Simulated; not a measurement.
Input

```yaml
crystal:
  lattice:
    - [3.5736420218, 0.0, 0.0]
    - [-1.7868210109, 3.0948647749, 0.0]
    - [0.0, 0.0, 5.6947630349]
  atoms:
    - { symbol: Er, position: [0.3333333333, 0.6666666667, 0.25], spin: 2.429 }
    - { symbol: Er, position: [0.6666666667, 0.3333333333, 0.75], spin: 2.429 }
hamiltonian:
  xc: pbesol
  pseudopotentials:
    kind: paw
    paw:
      Er: "pseudopotentials/Er.paw"
basis:
  ecutwfc: 420
  fft_grid_basis: typed
kpoints:
  mp_grid: { grid: [13, 13, 8], shift: [0, 0, 0] }
magnetization:
  spin_polarized: true
scf:
  occupations: { method: fermi_dirac, width: 0.05 }
```

and its output:

```
Warning: the record states the generating functional pbe (its physics header spells it `PBE`), which answers neither for hamiltonian.xc's functional nor for the pbesol family's — results may be inconsistent (PPs are generated against a specific XC)
Warning: where this run starts from atoms, the 4f shell of Er (site 0, from 0) starts with a moment of 2.52 μB, by Hund's first rule and in the place of the 2.43 μB that the deck gives it, the electrons of either spin spread evenly over its orbitals. The first iterations hold it so, then one of them chooses the order of the orbitals in the run's own bands; that SCF has its whole band count from the start. From atoms the spins of two such shells start parallel, and a state with them opposed can lie lower; the other sense is tried behind the close alone, where the run goes by scf.lower_state_search: standard or full and nothing bars that. To start from spheres of the given moment, with no order chosen, type scf.initial_density.shell_occupations: []
Warning: where this run starts from atoms, the 4f shell of Er (site 1, from 0) starts with a moment of 2.52 μB, by Hund's first rule and in the place of the 2.43 μB that the deck gives it, the electrons of either spin spread evenly over its orbitals. The first iterations hold it so, then one of them chooses the order of the orbitals in the run's own bands; that SCF has its whole band count from the start. From atoms the spins of two such shells start parallel, and a state with them opposed can lie lower; the other sense is tried behind the close alone, where the run goes by scf.lower_state_search: standard or full and nothing bars that. To start from spheres of the given moment, with no order chosen, type scf.initial_density.shell_occupations: []
Engine: dft, aarch64-unknown-linux-gnu
Pseudopotentials: kind: paw
Pseudopotential: Er, paw, valence charge 22, recommended cutoff 420 eV (normal) 
Functional definition: PBEsol
  exchange = pbesol_x
  correlation = pbesol_c
Crystal: 2 atoms, lattice volume = 62.984 Å³
Basis set: ecut = 420 eV, 1225 PW (Γ)
Bands: 30, of which v1, the nominal top of the filled ones, is band 22 counted from 1 (21 counted from 0)
Symmetry: 24 space group operations
Space group: P63/mmc (ITA 194), of the structure as read, at distance tolerance 4.0e-5 Å
Magnetic group: BNS 194.263 (UNI 1493), of the structure as read, at distance tolerance 4.0e-5 Å
k-points: 105 of 1352
Non-local potential: Er, projectors of the file, l = 0: 3, l = 1: 2, l = 2: 2, l = 3: 3
PAW form: soft (Blöchl's): semilocal exchange-correlation on the pseudo side does not see the compensation charge
PAW frozen core: Er, regenerated for the run's functional, and the local potential with it (the file was generated under x = pbe(κ = 0.804, μ = 0.2195149727645171), c = pbe(β = 0.06672455060314922))
PAW one-centre angular grid: Er, 590 points (default); XC on 64 Gauss nodes
Initial density: superposition of atomic densities (chi_scale 0.1, normalization cell)
Initial wavefunctions: pseudopotential atomic-orbital guess
Functional: x = pbesol(κ = 0.804, μ = 0.12345679012345678), c = pbesol(β = 0.046)
SCF iter   1: F=—  HF=-23946.476144 eV  |F-HF|=—  |Δ(HF+E_count)|=         —  Δρ=1.27e-2 (↑1.20e-2 ↓1.27e-2)  dr2=3.25e-1  dr2_m=4.51e-3  M=4.813 μB ∫|m|=4.975 μB  β_m=0.30  ethr=3.10e-3  ⟨swp⟩=5.4  Hψ=24592  notcnv=0  defer=4
spin=Collinear: Kerker preconditioning applied to the charge; magnetization (m = ρ↑ − ρ↓) channel mixes plain (no charge-response kernel on spin).
SCF iter   2: F=—  HF=-23946.294209 eV  |F-HF|=—  |Δ(HF+E_count)|=   1.82e-1  Δρ=6.10e-3 (↑6.10e-3 ↓5.54e-3)  dr2=8.63e-2  dr2_m=3.04e-3  M=4.764 μB ∫|m|=4.969 μB  β_m=0.40  ethr=7.40e-4  ⟨swp⟩=2.9  Hψ=14004  notcnv=0  defer=29
SCF iter   3: F=—  HF=-23946.274796 eV  |F-HF|=—  |Δ(HF+E_count)|=   1.94e-2  Δρ=4.28e-3 (↑4.28e-3 ↓4.14e-3)  dr2=4.95e-2  dr2_m=1.38e-3  M=4.701 μB ∫|m|=4.994 μB  β_m=0.45  ethr=1.96e-4  ⟨swp⟩=3.0  Hψ=11829  notcnv=0  defer=29
SCF iter   4: F=—  HF=-23946.321641 eV  |F-HF|=—  |Δ(HF+E_count)|=   4.68e-2  Δρ=2.14e-3 (↑1.62e-3 ↓2.14e-3)  dr2=4.59e-3  dr2_m=6.94e-4  M=4.598 μB ∫|m|=5.015 μB  β_m=0.73  ethr=1.12e-4  ⟨swp⟩=2.4  Hψ=11818  notcnv=0  defer=29
SCF iter   5: F=—  HF=-23946.325061 eV  |F-HF|=—  |Δ(HF+E_count)|=         —  Δρ=1.67e-2 (↑7.70e-4 ↓1.67e-2)  dr2=2.02e-2  dr2_m=4.03e-2  M=4.516 μB ∫|m|=5.047 μB  β_m=0.73  ethr=1.04e-5  ⟨swp⟩=2.1  Hψ=13464  notcnv=0  defer=32
...
SCF iter  24: F=—  HF=-23946.788388 eV  |F-HF|=—  |Δ(HF+E_count)|=   1.05e-5  Δρ=4.96e-5 (↑9.72e-6 ↓4.96e-5)  dr2=1.13e-6  dr2_m=3.87e-7  M=4.635 μB ∫|m|=5.090 μB  β_m=0.76  ethr=1.04e-10  ⟨swp⟩=4.7  Hψ=79216  notcnv=0  defer=113
SCF iter  25: F=—  HF=-23946.788394 eV  |F-HF|=—  |Δ(HF+E_count)|=   5.47e-6  Δρ=8.39e-5 (↑1.43e-5 ↓8.39e-5)  dr2=3.24e-6  dr2_m=1.13e-6  M=4.636 μB ∫|m|=5.091 μB  β_m=0.88  ethr=1.04e-10  ⟨swp⟩=4.8  Hψ=81282  notcnv=0  defer=113  recentre
SCF iter  26: F=—  HF=-23946.788402 eV  |F-HF|=—  |Δ(HF+E_count)|=   7.96e-6  Δρ=2.29e-5 (↑8.86e-6 ↓2.29e-5)  dr2=1.53e-7  dr2_m=1.16e-7  M=4.631 μB ∫|m|=5.091 μB  β_m=0.85  ethr=1.04e-10  ⟨swp⟩=4.2  Hψ=75198  notcnv=0  defer=113
SCF iter  27: F=—  HF=-23946.788404 eV  |F-HF|=—  |Δ(HF+E_count)|=   2.26e-6  Δρ=1.00e-5 (↑8.43e-6 ↓1.00e-5)  dr2=2.07e-8  dr2_m=3.92e-8  M=4.630 μB ∫|m|=5.092 μB  β_m=0.92  ethr=1.04e-10  ⟨swp⟩=4.6  Hψ=74726  notcnv=0  defer=113
SCF iter  28: F=—  HF=-23946.788404 eV  |F-HF|=—  |Δ(HF+E_count)|=   2.45e-7  Δρ=9.84e-6 (↑4.89e-6 ↓9.84e-6)  dr2=5.24e-8  dr2_m=1.88e-8  M=4.631 μB ∫|m|=5.091 μB  β_m=0.96  ethr=4.70e-11  ⟨swp⟩=3.0  Hψ=45898  notcnv=0  defer=113
SCF iter  29: F=—  HF=-23946.788404 eV  |F-HF|=—  |Δ(HF+E_count)|=   1.13e-7  Δρ=4.86e-6 (↑4.86e-6 ↓4.47e-6)  dr2=1.25e-8  dr2_m=7.71e-9  M=4.631 μB ∫|m|=5.091 μB  β_m=0.89  ethr=4.70e-11  ⟨swp⟩=3.0  Hψ=50616  notcnv=0  defer=113
SCF iter  30: F=-23946.788404 eV  HF=-23946.788404 eV  |F-HF|=4.84e-8  |Δ(HF+E_count)|=   3.51e-8  Δρ=1.04e-5 (↑2.98e-6 ↓1.04e-5)  dr2=5.40e-8  dr2_m=1.68e-8  M=4.632 μB ∫|m|=5.091 μB  ethr=2.84e-11  ⟨swp⟩=2.9  Hψ=86018  notcnv=0
SCF 2 converged in 30 iterations: F = -23946.788404 eV  dr2 = 5.40e-8
SCF converged after 30 iterations
Magnetization: 4.6315 μB (24.3158 up, 19.6842 down)
Absolute magnetization: 5.0779 μB (∫|ρ↑−ρ↓|, with the PAW one-centre terms)
Spin contamination: 0.2723 ħ² per cell (⟨S²⟩ above its minimum at these occupations)
Per-site moments (μB) at R_I (Å): [(2.383649291802128, 1.4504847917925618), (2.3836492918021284, 1.4504847917925618)]
Free energy (F): -23946.788404 eV
Harris-Foulkes:  -23946.788404 eV  (|F-HF|=4.84e-8)
Internal energy: -23946.676638 eV  (E = F + TS)
E sigma→0 (E₀):  -23946.732521 eV
Entropy (-TS):   -0.111767 eV (-55.883 meV/atom)
Fermi energy:    12.240977 eV
--- Per-component energies (eV) ---
  E_band       = 23.235520
  E_kinetic    = 753.889126
  E_local      = -9172.420723  (includes V_loc(G=0)·N_el)
  E_nonlocal   = 1360.771518
  E_hartree    = 3907.295881
  E_xc         = -385.759485
  E_vxc        = -452.607857  (∫ρ·V_xc dr)
  E_paw        = -14038.862480  (= ΣΔE_a)
  E_vpaw       = -281.016949  (= ΣTr[D̂ρ^β])
  E_aug_tail   = 0.000000  (compensation charges beyond the density's cutoff)
  E_ewald      = -6373.527891
  E_core_change = 1.937416  (= ΣΔE_core)
  E_smearing   = -0.111767  (= −TS)
  E_closure    = 0.000000  (closes the sum)
  Σ components = -23946.788404   (vs F -23946.788404, Δ=0.00e0)
--- Band table (eV; the first three rows and the last of 742) ---
  k-point 0 ↑: bands = ["-37.1259", "-37.0800", "-11.5379", "-11.0430", "-11.0367", "-10.9545", "-10.9522", "-10.8967", "7.0670", "9.5252", "9.5424", "9.5649", "9.5671", "9.6219", "9.6946", "10.2237", "10.2655", "10.3596", "10.3609", "10.3805", "10.4032", "10.4043", "10.4155", "10.4242", "13.3633", "14.7355", "14.7433", "14.9849", "15.4371", "15.4474"]
  k-point 1 ↑: bands = ["-37.1242", "-37.0818", "-11.5154", "-11.0395", "-11.0333", "-10.9622", "-10.9557", "-10.9183", "7.1784", "9.5239", "9.5441", "9.5626", "9.5657", "9.6262", "9.6920", "10.1854", "10.2641", "10.3034", "10.3608", "10.3623", "10.4030", "10.4062", "10.4098", "10.4305", "13.3131", "14.6748", "14.6827", "14.8698", "15.3393", "15.3493"]
  k-point 2 ↑: bands = ["-37.1193", "-37.0868", "-11.4505", "-11.0298", "-11.0234", "-11.0102", "-10.9656", "-10.9527", "7.5022", "9.5216", "9.5474", "9.5564", "9.5620", "9.6368", "9.6842", "9.8718", "10.2467", "10.2708", "10.3641", "10.3668", "10.3961", "10.4105", "10.4117", "10.4372", "13.2798", "14.5594", "14.5856", "14.5935", "15.1095", "15.1188"]
  k-point 370 ↓: bands = ["-36.0401", "-36.0400", "-10.8243", "-10.8071", "-10.4134", "-10.4081", "-10.3382", "-10.3257", "10.7078", "10.7112", "11.5375", "11.5472", "11.5697", "11.5987", "11.6220", "11.6693", "11.6772", "11.6884", "12.2290", "12.2934", "12.3279", "12.4086", "12.4213", "12.4449", "12.9177", "12.9194", "13.9850", "14.0199", "16.1195", "16.1211"]
```

With an open f shell the SCF can settle in more than one state.

The run behind this (2 atoms in its input) took 4.4 min of wall time on 4 threads (processor not recorded). The program was a development build.
